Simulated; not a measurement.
# GaNi3: the cost of one run

Program: an electronic-structure code. Level of theory: DFT PBE, scalar-relativistic, plane waves, PAW. These are calculated values, not measurements.

## (1) The structure to begin with

Symmetry: P6/mmm, No. 191, hexagonal system. The conventional cell has a = 4.744 Å, b = 4.744 Å, c = 2.485 Å, α = 90.00°, β = 90.00°, γ = 120.00°. Around Ga (site symmetry 6/mmm) lie 2 Ga at 2.49 Å and 12 Ni at 2.68 Å. Ni (site symmetry mmm) has 6 Ni at 2.37 to 2.49 Å and 4 Ga at 2.68 Å as nearest neighbours.

As a file:

```cif
data_structure
_symmetry_space_group_name_H-M 'P6/mmm'
_symmetry_Int_Tables_number 191
_cell_length_a 4.7440
_cell_length_b 4.7440
_cell_length_c 2.4853
_cell_angle_alpha 90.000
_cell_angle_beta 90.000
_cell_angle_gamma 120.000
_cell_volume 48.44
loop_
_atom_site_label
_atom_site_type_symbol
_atom_site_symmetry_multiplicity
_atom_site_Wyckoff_symbol
_atom_site_fract_x
_atom_site_fract_y
_atom_site_fract_z
_atom_site_occupancy
Ga1 Ga 1 a 0.00000 0.00000 0.00000 1
Ni1 Ni 3 g 0.50000 0.00000 0.50000 1
```

It is the end of an earlier relaxation with the same method, from a generated guess; it needn't be the stable form of this composition. At a tolerance of 0.05 Å it has space group P6/mmm (No. 191); it has 12.11 Å³/atom, an uncorrected energy of +0.06 eV/atom over the elements.

## (2) Static run: bands, density of states and charges

input.yaml reads:

```yaml
crystal:
  lattice:
    - [4.7439625231, 0.0, 0.0]
    - [-2.3719812616, 4.1083920596, 0.0]
    - [0.0, 0.0, 2.4852882568]
  atoms:
    - { symbol: Ga, position: [0.0, 0.0, 0.0] }
    - { symbol: Ni, position: [0.5, 0.0, 0.5] }
    - { symbol: Ni, position: [0.0, 0.5, 0.5] }
    - { symbol: Ni, position: [0.5, 0.5, 0.5] }
basis:
  ecutwfc: 420
kpoints:
  mp_grid: { grid: [12, 12, 18] }
  band_path:
    path:
      - [[0.0, 0.0, 0.0], [0.5, 0.0, 0.0], [0.33333333, 0.33333333, 0.0], [0.0, 0.0, 0.0], [0.0, 0.0, 0.5], [0.5, 0.0, 0.5], [0.33333333, 0.33333333, 0.5], [0.0, 0.0, 0.5]]
      - [[0.5, 0.0, 0.5], [0.5, 0.0, 0.0]]
      - [[0.33333333, 0.33333333, 0.5], [0.33333333, 0.33333333, 0.0]]
    npoints: 14
hamiltonian:
  xc: pbe
scf:
  occupations: { method: gaussian, width: 0.1 }
  n_extra_bands: 10
output:
  forces: true
  stress: true
  eigenvalues: true
  populations: true
  dos: { projected: true, de: 0.02, nscf_kmesh: { grid: [15, 15, 22] } }
  bader: true
  write_density: true
  write_potential: true
  elf: true
  volumetric_format: npy
```

Started as:

```
> dft run input.yaml --threads 4 --pin off --max-ram 8192MiB --backend cpu --events-out ev --progress --plain --runs-dir out
```

What time and memory should one allow on 4 threads of Intel Xeon Platinum 8488C (Sapphire Rapids), shared host?

About 15 s, with a peak of 0.77 GiB.
